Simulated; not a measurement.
Method: DFT PBE, scalar-relativistic, plane waves, PAW. Settings: cutoff 420 eV, Γ-centred meshes spaced at most about 0.3 Å⁻¹, and about 0.25 Å⁻¹ or finer for metals (2π included), Gaussian smearing. No spin polarisation.

Each guess is relaxed in cell and atoms at zero pressure, on a coarse mesh first where it starts far from rest and then on a converged one. The steps can't lower the symmetry of the start, but it can rise. Energies are static (0 K, no zero-point motion).

Two unrelaxed guesses for Al3C2:

Guess 1.

```cif
data_structure
_symmetry_space_group_name_H-M 'P6_3/mmc'
_symmetry_Int_Tables_number 194
_cell_length_a 3.2902
_cell_length_b 3.2902
_cell_length_c 14.5110
_cell_angle_alpha 90.000
_cell_angle_beta 90.000
_cell_angle_gamma 120.000
_cell_volume 136.04
loop_
_atom_site_label
_atom_site_type_symbol
_atom_site_symmetry_multiplicity
_atom_site_Wyckoff_symbol
_atom_site_fract_x
_atom_site_fract_y
_atom_site_fract_z
_atom_site_occupancy
Al1 Al 4 f 0.33333 0.66667 0.97220 1
Al2 Al 2 d 0.33333 0.66667 0.75000 1
C1 C 4 f 0.33333 0.66667 0.13985 1
```

Guess 2.

```cif
data_structure
_symmetry_space_group_name_H-M 'P-4m2'
_symmetry_Int_Tables_number 115
_cell_length_a 3.1963
_cell_length_b 3.1963
_cell_length_c 6.5334
_cell_angle_alpha 90.000
_cell_angle_beta 90.000
_cell_angle_gamma 90.000
_cell_volume 66.75
loop_
_atom_site_label
_atom_site_type_symbol
_atom_site_symmetry_multiplicity
_atom_site_Wyckoff_symbol
_atom_site_fract_x
_atom_site_fract_y
_atom_site_fract_z
_atom_site_occupancy
Al1 Al 2 g 0.00000 0.50000 0.36525 1
Al2 Al 1 b 0.50000 0.50000 0.00000 1
C1 C 2 g 0.50000 0.00000 0.26216 1
```

**Question.** Where do they end, and which end is lower?

**Answer.** Guess 2 ends lower, by 128 meV/atom. Guess 1: P6_3/mmc at 13.6 Å³/atom → P6_3/mmc at 11.7 Å³/atom; Guess 2: P-4m2 at 13.3 Å³/atom → P-4m2 at 10.8 Å³/atom. Counting C atoms around Al (those within 1.25 times the shortest such distance or 1.15 times the sum of covalent radii; a slash parts the counts of unlike sites), the end of guess 1 has Al 3/6 and the end of guess 2 has Al 4/5. End of guess 1. Conventional cell: a = 3.061 Å, c = 14.463 Å. Around Al on a site of symmetry 3m lie 3 C at 2.08 Å and 1 Al at 2.42 Å; Al on a site of symmetry -6m2 has 6 C at 2.21 Å and 2 Al at 2.42 Å; around C lie 3 Al at 2.08 Å and 3 Al at 2.21 Å. End of guess 2. Conventional cell: a = 3.076 Å, c = 5.702 Å. Al on a site of symmetry 2mm has 5 C at 2.11–2.23 Å and 2 Al at 2.55 Å; Al on a site of symmetry -4m2 is surrounded by 4 C at 2.19 Å and 4 Al at 2.55 Å; C is surrounded by 7 Al at 2.11–2.23 Å.

Ends held by symmetry can be saddle points. Neither end is the lowest form computed: that has the anti-tetradymite type, space group R-3m (No. 166) and lies 239 meV/atom below the better end. Even the lowest of the cells shown lies +0.40 eV/atom against the elements. In P-4m2 an odd number of electrons in the primitive cell allows no gap without spin; a larger cell or a magnetic state could open one. Some candidate types were left out of the draw beforehand, so a known form may be missing.
